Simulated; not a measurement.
Input

```yaml
crystal:
  lattice:
    - [4.8828431968, 0.0, 0.0]
    - [-2.4414215984, 4.2286662511, 0.0]
    - [0.0, 0.0, 2.6879119296]
  atoms:
    - { symbol: Nb, position: [0.0, 0.0, 0.0] }
    - { symbol: Nb, position: [0.3333333333, 0.6666666667, 0.5] }
    - { symbol: Nb, position: [0.6666666667, 0.3333333333, 0.5] }
hamiltonian:
  xc: pbe
  pseudopotentials:
    kind: paw
    paw:
      Nb: "pseudopotentials/Nb.paw"
basis:
  ecutwfc: 420
  fft_grid_basis: typed
kpoints:
  mp_grid: { grid: [9, 9, 13], shift: [0, 0, 0] }
magnetization:
  spin_polarized: false
scf:
  occupations: { method: fermi_dirac, width: 0.1 }
  lower_state_search: "off"
output:
  stress: true
```

and its output:

```
Engine: dft, x86_64-unknown-linux-gnu
Pseudopotentials: kind: paw
Pseudopotential: Nb, paw, valence charge 13, recommended cutoff 420 eV (normal) 
Functional definition: PBE
  parameter kappa = 0.804
  parameter beta = 0.06672455060314922
  exchange = pbe_x(kappa = kappa, mu = beta*pi^2/3)
  correlation = pbe_c(beta = beta)
Crystal: 3 atoms, lattice volume = 55.500 Å³
Basis set: ecut = 420 eV, 1083 PW (Γ)
Bands: 24, of which v1, the nominal top of the filled ones, is band 20 counted from 1 (19 counted from 0)
Symmetry: 24 space group operations
Space group: P6/mmm (ITA 191), of the structure as read, at distance tolerance 3.8e-5 Å
k-points: 84 of 1053
Non-local potential: Nb, projectors of the file, l = 0: 3, l = 1: 2, l = 2: 2, l = 3: 1
PAW form: soft (Blöchl's): semilocal exchange-correlation on the pseudo side does not see the compensation charge
PAW one-centre angular grid: Nb, 590 points (default); XC on 64 Gauss nodes
Initial density: superposition of atomic densities (neutral atoms: chi_scale 0, normalization atom), corrected by the library's trained network
Initial wavefunctions: pseudopotential atomic-orbital guess
Functional: x = pbe(κ = 0.804, μ = 0.2195149727645171), c = pbe(β = 0.06672455060314922)
SCF iter   1: F=—  HF=-13656.308545 eV  |F-HF|=—  |Δ(HF+E_count)|=         —  Δρ=6.64e-3  dr2=2.37e-2  ethr=1.77e-3  ⟨swp⟩=5.0  Hψ=8047  notcnv=0
SCF iter   2: F=—  HF=-13656.306838 eV  |F-HF|=—  |Δ(HF+E_count)|=   1.71e-3  Δρ=4.04e-3  dr2=1.13e-2  ethr=6.09e-5  ⟨swp⟩=1.2  Hψ=2712  notcnv=0
SCF iter   3: F=—  HF=-13656.305778 eV  |F-HF|=—  |Δ(HF+E_count)|=   1.06e-3  Δρ=4.86e-4  dr2=2.28e-4  ethr=2.89e-5  ⟨swp⟩=2.0  Hψ=2459  notcnv=0
SCF iter   4: F=—  HF=-13656.305747 eV  |F-HF|=—  |Δ(HF+E_count)|=   3.17e-5  Δρ=1.23e-4  dr2=7.80e-6  ethr=5.84e-7  ⟨swp⟩=2.0  Hψ=2664  notcnv=0
SCF iter   5: F=—  HF=-13656.305746 eV  |F-HF|=—  |Δ(HF+E_count)|=   5.30e-7  Δρ=2.37e-5  dr2=3.25e-7  ethr=2.00e-8  ⟨swp⟩=2.0  Hψ=2832  notcnv=0
SCF iter   6: F=-13656.305746 eV  HF=-13656.305746 eV  |F-HF|=3.75e-10  |Δ(HF+E_count)|=   3.08e-8  Δρ=3.26e-6  dr2=2.50e-9  ethr=2.56e-10  ⟨swp⟩=4.0  Hψ=6131  notcnv=0
SCF 1 converged in 6 iterations: F = -13656.305746 eV  dr2 = 2.50e-9
SCF converged after 6 iterations
Free energy (F): -13656.305746 eV
Harris-Foulkes:  -13656.305746 eV  (|F-HF|=3.75e-10)
Internal energy: -13656.203533 eV  (E = F + TS)
E sigma→0 (E₀):  -13656.254640 eV
Entropy (-TS):   -0.102213 eV (-34.071 meV/atom)
Fermi energy:    17.438848 eV
--- Per-component energies (eV) ---
  E_band       = -224.575894
  E_kinetic    = 1184.085373
  E_local      = -2148.124927  (includes V_loc(G=0)·N_el)
  E_nonlocal   = 360.247875
  E_hartree    = 670.515840
  E_xc         = -526.453547
  E_vxc        = -638.625724  (∫ρ·V_xc dr)
  E_paw        = -9220.397203  (= ΣΔE_a)
  E_vpaw       = -323.189565  (= ΣTr[D̂ρ^β])
  E_aug_tail   = 0.000019  (compensation charges beyond the density's cutoff)
  E_ewald      = -3976.076963
  E_smearing   = -0.102213  (= −TS)
  E_closure    = -0.000000  (closes the sum)
  Σ components = -13656.305746   (vs F -13656.305746, Δ=0.00e0)
--- Stress (GPa, compression-positive) ---
        0.391716      -0.000000       0.000000
        0.000000       0.391716       0.000000
        0.000000       0.000000      -0.664982
  P = ⅓ Tr σ = 0.0395 GPa (0.395 kbar)
```

Launched by

```sh
dft run input.yaml --threads 1 --pin off --max-ram 3584MiB --backend cpu --events-out ev --progress --plain --runs-dir out
```

On 1 thread of Intel(R) Xeon(R) Platinum 8259CL CPU @ 2.50GHz (Skylake/Cascade Lake) (shared host) this took about 6.6 s of wall time and 6.6 s of CPU time.
